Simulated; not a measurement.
The system is TePd.

```
Pd Te
1.0
     0.00000    3.31060    3.31060
     3.31060    0.00000    3.31060
     3.31060    3.31060    0.00000
Pd Te
1 1
Direct
  0.00000 0.00000 0.00000
  0.25000 0.25000 0.25000
```

Measurements of this composition are mostly on another form, of space group No. 194.

* Program: an electronic-structure code
* Task: relaxation of cell and atoms
* Functional: PBEsol
* Dispersion: D3(BJ)-ATM
* Potentials or basis: built-in PAW
* Cutoff: 420 eV (not typed: the program's choice for these potentials)
* k mesh: 7 × 7 × 7
* Occupations: fermi-dirac, width 0.05 eV
* Spin: no spin polarisation

At the start: volume 36.28 Å³/atom.

How do energy, volume and symmetry change on relaxing?

It ends after 6 steps and the volume is 25.60 Å³/atom (-29.4 %); space group F-43m (No. 216, to 0.05 Å).

The path:
```
step  energy change (eV)  largest force (eV/Å)  volume (Å³)
   1              0.0000                0.0000        72.57
   2             -0.7494                0.0000        62.46
   3             -1.1581                0.0000        53.34
   4             -1.1749                0.0000        50.15
   5             -1.1809                0.0000        51.20
   6             -1.1777                0.0000        51.20
```

Final structure:
```yaml
crystal:
  lattice:
    - [0.00000, 2.94730, 2.94730]
    - [2.94730, 0.00000, 2.94730]
    - [2.94730, 2.94730, 0.00000]
  atoms:
    - { symbol: Pd, position: [0.00000, 0.00000, 0.00000] }
    - { symbol: Te, position: [0.25000, 0.25000, 0.25000] }
```

Caveat: the volume moved by over 15 %; the plane-wave basis is chosen anew once the cell has moved, so the energies of steps on either side of that aren't comparable; pairwise dispersion overbinds metals, which lowers pressure and volume; the PAW data sets come from PBE, with cores solved anew for the run's functional, which leaves a small shift of forces and pressure.

Timing: the run behind this (2 atoms in its input) needed 13 s (wall time) on 2 threads of Arm Neoverse V1, with a peak memory of 0.36 GiB. Command: `dft run input.yaml --threads 2 --pin off --max-ram 5632MiB --backend cpu --events-out ev --progress --plain --runs-dir out`. The host was shared, so the time is rough. The program was a development build.
